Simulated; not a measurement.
Computed with an electronic-structure code, DFT PBE, scalar-relativistic, plane waves, PAW. Each cell gets a short relaxation within its symmetry: 420 eV, a coarse mesh through Γ, smearing of 0.2 eV, at most 16 steps to 0.08 eV/Å and 0.8 GPa. Magnetic atoms start with parallel moments. Energies are free energies per atom, good to about 0.1 eV/atom between metallic cells, end volumes are rough, and groups of ends are read at 0.1 Å.

Two unrelaxed guesses for CoSbH4:

A.

```
Co Sb H
1.0
     3.58769    0.00000    0.00000
    -1.79384    3.10703    0.00000
     0.00000    0.00000    7.08529
Co Sb H
1 1 4
Cartesian
  0.0000 0.0000 6.5755
  0.0000 0.0000 3.7362
  1.7938 0.0000 6.3034
  -0.8969 1.5535 6.3034
  0.8969 1.5535 6.3034
  0.0000 0.0000 5.1897
```

B.

```
Co Sb H
1.0
    -2.65413    2.65413    2.67172
     2.65413   -2.65413    2.67172
     2.65413    2.65413   -2.67172
Co Sb H
1 1 4
Direct
  0.00000 0.00000 0.00000
  0.50000 0.50000 0.00000
  0.50000 0.18566 0.68566
  0.50000 0.81434 0.31434
  0.18566 0.50000 0.68566
  0.81434 0.50000 0.31434
```

Problem. Which is lower as given, and which after relaxing?

Solution. As given, A is lower by 0.15 eV/atom. Relaxed, A is lower by 0.21 eV/atom, so the order holds. A goes from P6mm at 13.2 Å³/atom to P6mm at 9.4 Å³/atom and gains 0.49 eV/atom. B goes from I4/mmm at 12.5 Å³/atom to I4/mmm at 12.7 Å³/atom and gains 0.43 eV/atom. The closest pair in A goes from Co–H at 1.39 Å to Co–H at 1.56 Å. The closest pair in B goes from Sb–H at 1.67 Å to H–H at 0.79 Å. At the end: counting H or Sb atoms around Co (for each partner element, those within 1.25 times its shortest distance or 1.15 times the sum of covalent radii, where it is the nearest in units of that sum or under 1.3), A has Co 8 and B has Co 2. B holds H–H pairs as short as in free H₂ molecules (shortest 0.79 Å); in A the shortest H–H distance is 1.61 Å.

No dispersion correction is applied, so the spacing and binding between layers, chains or molecules are poorly described (I4/mmm), and this can change margins and order among such cells. These runs have no spin–orbit coupling, which can matter for Sb. With hydrogen, zero-point motion can shift such differences by 10 meV/atom or more. Other magnetic orders may lie lower.

Of two of the runs behind this (PBE cell relaxation; inputs of 6 atoms), the shorter needed 79 s of wall time and the longer 1.8 min, on one thread of Intel Xeon at 2.7 GHz. Launch command: `dft run input.yaml --threads 1 --pin off --max-ram 2560MiB --backend cpu --events-out ev --progress --plain --runs-dir out`. The hosts were shared, and the program was a development build.
